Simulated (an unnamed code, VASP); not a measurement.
H26C9N2: VASP beside the unnamed code

```
C N H
1.0
     8.13268    0.00000    0.00000
     0.00000    8.13268    0.00000
     0.00000    0.00000    8.13268
C N H
9 2 26
Direct
  0.35634 0.97540 0.01637
  0.40741 0.84088 0.12213
  0.22107 0.38474 0.24781
  0.34833 0.29263 0.33195
  0.29058 0.58958 0.76716
  0.74255 0.79489 0.79183
  0.99907 0.81435 0.26268
  0.09296 0.08592 0.64981
  0.62940 0.30065 0.83756
  0.44614 0.73319 0.20567
  0.44969 0.21855 0.39819
  0.40443 0.09024 0.06556
  0.40273 0.95754 0.89193
  0.22244 0.98003 0.01280
  0.24745 0.51608 0.25775
  0.21851 0.35207 0.11742
  0.10179 0.35586 0.30244
  0.19032 0.67806 0.76066
  0.40769 0.65354 0.77381
  0.28933 0.51207 0.65810
  0.27618 0.51360 0.87624
  0.77724 0.66805 0.76713
  0.85145 0.87237 0.79077
  0.68406 0.80160 0.91212
  0.65833 0.83716 0.69681
  0.09733 0.90193 0.28628
  0.99907 0.72306 0.36045
  0.02016 0.75388 0.14508
  0.88102 0.87692 0.26041
  0.99855 0.13923 0.72848
  0.04275 0.06833 0.52686
  0.13044 0.96669 0.69811
  0.19951 0.16672 0.64375
  0.57226 0.34862 0.94882
  0.57629 0.18253 0.80474
  0.76065 0.28541 0.85900
  0.60988 0.38578 0.73653
```

Alike in both runs: functional r2SCAN; k mesh 1 × 1 × 1; occupations fermi-dirac, width 0.05 eV; no spin polarisation.

The unnamed code relaxed the structure, and its values are those at the end. VASP's run is a single point on that final structure, the one shown.

```csv
,VASP,unnamed code
version,VASP 6.6.1,unnamed code
potentials or method,"VASP PAW PBE potentials, release 64 (C, N, H)","scalar-relativistic, plane waves, PAW"
plane-wave cutoff (eV),520,500
valence electrons in the cell,72,72
```

The unnamed code gave:

* gap on the k mesh at the Fermi level (eV): 7.11
* rms of the force components (eV/Å): 0.046

Q: Estimate VASP's values.

A: gap on the k mesh at the Fermi level (eV): 7.14; rms of the force components (eV/Å): 0.140.

The unnamed code warned: «xc_potential_rough_in_thin_density».

Caveats: the standard files for N, O and F lose accuracy on very short bonds; the PAW data sets were made with another functional, which shifts forces and pressure a little (VASP). r2SCAN opens gaps a little over a GGA but as a rule still falls short of measured ones.

Run times:

- unnamed code: 146 s of wall time on 1 thread of an Intel Xeon Platinum 8488C (Sapphire Rapids), started by `dft run input.yaml --threads 1 --pin off --max-ram 3072MiB --backend cpu --events-out ev --progress --plain --runs-dir out`.

Each time is that of a single run on a host shared with other jobs, which can slow it. The unnamed code's time covers its whole relaxation, of 9 steps. The unnamed code was a development build. These times show the scale of the cost.
